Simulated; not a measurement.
# Cs started on a Br site next to Br started in the widest void in cubic perovskite CsPbBr3, 41 atoms, charge +1

All numbers come from an electronic-structure code (PAW, plane waves, no spin–orbit coupling) at the single k point (¼, ¼, ¼) without its symmetry partners. The atoms were relaxed with PBEsol in a fixed cell; other functionals are single points on those atoms unless said otherwise. The valence top and gap of the host come from its small cell on a dense mesh, with the band extrema sought between the mesh points, lined up by the mean potential, PBEsol gap 1.44 eV, HSE06 gap 2.14 eV, r²SCAN gap 1.91 eV. The charge correction uses an assumed dielectric constant of 20.

Cell: a = 11.763 Å, b = 11.763 Å, c = 11.763 Å, α = 90.00°, β = 90.00°, γ = 90.00°.

Nearest atoms after relaxation, from the placed atom (for vacancies from the middle of the vacant sites): Br at 3.51 Å, Br at 3.51 Å, Br at 3.51 Å, Cs at 3.53 Å, Br at 3.54 Å.

Chemical potentials μ are those of reference phases of the elements at zero temperature by the same functional (the usual solids, diamond for C, grey Sn, and the molecules H2, N2, O2, F2, Cl2, Br2 and S8).

```tsv
functional	E(defect) − E(host) − Σ nμ + q·E_VBM (eV)	monopole (eV)	alignment (eV)	formation energy at E_F = VBM (eV)	moment (μB)	wall time, shared host
PBEsol	-3.11	0.09	0.17	-2.85	0 (no spin)	110 s on NVIDIA H100 (relaxation)
HSE06	-3.19	0.09	0.18	-2.92	0 (no spin)	66 s on NVIDIA H100
r²SCAN	-3.36	0.09	0.18	-3.09	0 (no spin)	19 s on NVIDIA H100
```

Q: How does the monopole term follow by hand for this cubic cell?

A: q²·α·e²/(4πε₀)/(2εL) with the Madelung constant α = 2.837 and e²/4πε₀ = 14.40 eV·Å: 1 × 2.837 × 14.40 / (2 × 20 × 11.763) = 0.09 eV.

All elements are taken at their own reference at once; growth conditions shift these energies, within the limits that competing phases set.

The ideal cubic host may itself distort, and that gain is in these energies.

One k point and a cell of this size can leave errors of several tenths of an eV in such numbers.
